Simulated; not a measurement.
BeTe, SrTe, BaTe: one prototype (NiAs type), with Be, Sr, Ba on the same site. Each was relaxed with r2SCAN in a plane-wave code, and the gaps are read on those cells (d direct, i indirect). The cells were built from prototypes, so some may not be known phases; spin polarisation is off.

```tsv
compound	a (Å)	c (Å)	gap, PBE (eV)	gap, r2SCAN (eV)
BeTe	3.864	6.003	none (overlap 1.16)	none (overlap 1.11)
BaTe	4.895	8.584	1.75 i (Γ → M)	2.12 i (Γ → M)
```

Question: Fill in the row for SrTe.

Answer:

| compound | a (Å) | c (Å) | gap, PBE (eV) | gap, r2SCAN (eV) |
| --- | --- | --- | --- | --- |
| SrTe | 4.661 | 8.107 | 1.87 i (Γ → M) | 2.30 i (Γ → M) |

Around Sr lie 6 Te at 3.37 Å; around Te lie 6 Sr at 3.37 Å.

Spin-orbit coupling is left out, which matters wherever the heavy atoms make up the band edges.

Overlapping bands make a metal at that level, for which these meshes are coarse; small forces, stresses and energy differences are uncertain.

Run times: 14 timed runs behind this (inputs of 4 atoms) took 9.2 s to 3.9 min of wall time each (median 25 s), on 2 threads of various Arm Neoverse and Intel Xeon processors. The hosts were shared, so the times are rough. The program was a development build.
